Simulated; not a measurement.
In4As3N as one 8-atom ordering (Pm) on the wurtzite lattice: a relaxation of cell and atoms (PBE). It starts from a guessed cell.

The input:
```yaml
crystal:
  lattice:
    - [6.4924271869, 0.0, 0.0]
    - [0.0, 3.9757668015, 0.0]
    - [0.0, 0.0, 6.8862300993]
  atoms:
    - { symbol: "N", position: [0.0, 0.0, 0.3333333333] }
    - { symbol: As, position: [0.0, 0.5, 0.8333333333] }
    - { symbol: As, position: [0.5, 0.5, 0.1666666667] }
    - { symbol: As, position: [0.5, 0.0, 0.6666666667] }
    - { symbol: In, position: [0.375, 0.0, 0.3333333333] }
    - { symbol: In, position: [0.375, 0.5, 0.8333333333] }
    - { symbol: In, position: [0.875, 0.5, 0.1666666667] }
    - { symbol: In, position: [0.875, 0.0, 0.6666666667] }
kpoints:
  mp_grid: { grid: [4, 6, 4] }
hamiltonian:
  xc: pbe
scf:
  occupations: { method: fermi_dirac, width: 0.02 }
relax:
  f_tol: 0.005
  cell: {}
```

Run as `dft run input.yaml --threads 2 --pin off --max-ram 29491MiB --backend cpu --events-out ev --progress --plain --runs-dir out`. Wall time 2.9 min on 2 threads of AMD EPYC 7R13 Processor (Zen 3), on a shared host, load about 0.9 per core; peak host memory 0.73 GiB.

The output, standing remarks left out:
```
Functional definition: PBE
Crystal: 8 atoms, lattice volume = 177.750 Å³
Basis set: ecut = 420 eV, 3487 PW (Γ)
Bands: 62, of which v1, the nominal top of the filled ones, is band 51 counted from 1 (50 counted from 0)
Symmetry: 2 space group operations
Space group: Pm (ITA 6)
k-points: 40 of 96 (time reversal used)
SCF iter   1: HF=-37341.195502 eV  Δρ=1.96e-3  dr2=1.35e-2
SCF iter   2: HF=-37341.192810 eV  Δρ=1.02e-3  dr2=4.28e-3
SCF iter   3: HF=-37341.192450 eV  Δρ=5.76e-4  dr2=2.67e-3
SCF iter   4: HF=-37341.191987 eV  Δρ=2.42e-4  dr2=6.31e-4
SCF iter   5: HF=-37341.191881 eV  Δρ=1.55e-4  dr2=1.74e-4
SCF iter   6: HF=-37341.191854 eV  Δρ=5.59e-5  dr2=1.39e-5
SCF iter   7: HF=-37341.191857 eV  Δρ=2.53e-5  dr2=2.41e-6
SCF iter   8: HF=-37341.191857 eV  Δρ=9.93e-6  dr2=5.13e-7
SCF iter   9: HF=-37341.191857 eV  Δρ=5.30e-6  dr2=1.15e-7
SCF iter  10: HF=-37341.191857 eV  Δρ=2.52e-6  dr2=3.41e-8
SCF 1 converged in 10 iterations: F = -37341.191857 eV  dr2 = 3.41e-8
relax step 1: F+E_penalty+E_count = -37341.19185713 eV  max|allowed force component| = 3.327e0 eV/Å  Δτ_max = 0.0000 Å  P = +15.472 GPa  Ω = 177.750 Å³
SCF 2 converged in 8 iterations: F = -37343.472944 eV  dr2 = 3.41e-7
relax step 2: F+E_penalty+E_count = -37343.47294387 eV  max|allowed force component| = 1.559e0 eV/Å  Δτ_max = 0.1974 Å  P = +5.119 GPa  Ω = 192.250 Å³
SCF 3 converged in 10 iterations: F = -37343.944498 eV  dr2 = 3.03e-7
relax step 3: F+E_penalty+E_count = -37343.94449768 eV  max|allowed force component| = 4.964e-1 eV/Å  Δτ_max = 0.1638 Å  P = -1.338 GPa  Ω = 208.896 Å³
SCF 4 converged in 6 iterations: F = -37343.975334 eV  dr2 = 7.60e-7
relax step 4: F+E_penalty+E_count = -37343.97533418 eV  max|allowed force component| = 4.039e-1 eV/Å  Δτ_max = 0.0224 Å  P = -1.053 GPa  Ω = 208.061 Å³
SCF 5 converged in 7 iterations: F = -37344.004497 eV  dr2 = 1.32e-7
relax step 5: F+E_penalty+E_count = -37344.00449702 eV  max|allowed force component| = 1.162e-1 eV/Å  Δτ_max = 0.0683 Å  P = +0.038 GPa  Ω = 204.528 Å³
SCF 6 converged in 7 iterations: F = -37344.007658 eV  dr2 = 1.53e-7
relax step 6: F+E_penalty+E_count = -37344.00765771 eV  max|allowed force component| = 7.690e-2 eV/Å  Δτ_max = 0.0633 Å  P = -0.043 GPa  Ω = 204.861 Å³
SCF 7 converged in 6 iterations: F = -37344.012194 eV  dr2 = 1.26e-7
relax step 7: F+E_penalty+E_count = -37344.01219426 eV  max|allowed force component| = 1.008e-2 eV/Å  Δτ_max = 0.0198 Å  P = +0.010 GPa  Ω = 204.636 Å³
SCF 8 converged in 6 iterations: F = -37344.012210 eV  dr2 = 3.36e-9
relax step 8: F+E_penalty+E_count = -37344.01221010 eV  max|allowed force component| = 2.580e-3 eV/Å  Δτ_max = 0.0023 Å  P = -0.001 GPa  Ω = 204.681 Å³
SCF 9 converged in 7 iterations: F = -37344.035082 eV  dr2 = 4.43e-11
relax step 9: F+E_penalty+E_count = -37344.03508223 eV  max|allowed force component| = 2.658e-3 eV/Å  Δτ_max = 0.0000 Å  P = +0.095 GPa  Ω = 204.681 Å³  (SCF on a basis re-selected at this cell)
SCF 10 converged in 6 iterations: F = -37344.034936 eV  dr2 = 1.08e-8
relax step 10: F+E_penalty+E_count = -37344.03493645 eV  max|allowed force component| = 6.972e-3 eV/Å  Δτ_max = 0.0018 Å  P = -0.034 GPa  Ω = 205.138 Å³
SCF 11 converged in 6 iterations: F = -37344.035017 eV  dr2 = 1.13e-9
relax step 11: F+E_penalty+E_count = -37344.03501703 eV  max|allowed force component| = 1.812e-3 eV/Å  Δτ_max = 0.0011 Å  P = -0.001 GPa  Ω = 205.026 Å³
SCF 12 converged in 5 iterations: F = -37344.035190 eV  dr2 = 2.62e-11
relax step 12: F+E_penalty+E_count = -37344.03518988 eV  max|allowed force component| = 1.823e-3 eV/Å  Δτ_max = 0.0000 Å  P = -0.001 GPa  Ω = 205.026 Å³  (SCF on a basis re-selected at this cell)
Free energy (F): -37344.035190 eV
Internal energy: -37344.034246 eV  (E = F + TS)
E sigma→0 (E₀):  -37344.034718 eV
Entropy (-TS):   -0.000944 eV (-0.118 meV/atom)
Fermi energy:    7.829814 eV
--- Forces (eV/Å), atoms counted from 1 ---
  atom   1  N     -0.00001      0.00000      0.00022
  atom   2  As      0.00044      0.00000      0.00009
  atom   3  As      0.00021      0.00000      0.00030
  atom   4  As    -0.00015      0.00000    -0.00017
  atom   5  In    -0.00077      0.00000      0.00030
  atom   6  In    -0.00048      0.00000    -0.00006
  atom   7  In      0.00069      0.00000      0.00115
  atom   8  In      0.00007      0.00000    -0.00182
--- Stress (GPa, compression-positive) ---
       -0.000085       0.000000       0.000260
        0.000000       0.000165       0.000000
        0.000260       0.000000      -0.002918
  P = ⅓ Tr σ = -0.0009 GPa (-0.009 kbar)
--- Relaxed structure (10 steps of the walk, 10 accepted, 2 SCFs on fresh bases) ---
  F+E_penalty+E_count = -37344.03518988 eV   max|allowed force component| = 1.823e-3 eV/Å
  cell:  # Å, volume = 205.0264 Å³
    - [6.824988, 0.000000, -0.021400]
    - [0.000000, 4.134364, 0.000000]
    - [-0.022698, 0.000000, 7.266135]
  atoms:
    - { symbol: N, position: [-0.006435, 0.000000, 0.333553] }
    - { symbol: As, position: [0.003162, 0.500000, 0.839006] }
    - { symbol: As, position: [0.496520, 0.500000, 0.181520] }
    - { symbol: As, position: [0.507589, 0.000000, 0.647174] }
    - { symbol: In, position: [0.316838, 0.000000, 0.330816] }
    - { symbol: In, position: [0.391066, 0.500000, 0.836130] }
    - { symbol: In, position: [0.894610, 0.500000, 0.205476] }
    - { symbol: In, position: [0.896650, 0.000000, 0.626326] }
```

The walk took 10 steps and changed the volume by +15.3 %. The last SCF, on a fresh basis, lies 355 meV an atom below the first. At the end: it is monoclinic, Pm (No. 6); a = 6.825 Å, b = 4.134 Å, c = 7.266 Å, β = 90.4° in the conventional setting, 25.63 Å³ an atom. N is surrounded by 4 In at 2.21–2.36 Å; As is surrounded by 4 In at 2.65–2.77 Å; As is surrounded by 4 In at 2.61–2.72 Å; As is surrounded by 4 In at 2.61–2.66 Å; In is surrounded by 1 N at 2.21 Å and 3 As at 2.63–2.64 Å; In is surrounded by 4 As at 2.61–2.65 Å; In is surrounded by 2 N at 2.36 Å and 2 As at 2.72–2.77 Å; In is surrounded by 1 N at 2.23 Å and 3 As at 2.66–2.68 Å.

(Calculated; spin-unpolarised; the phase may be known or hypothetical.)
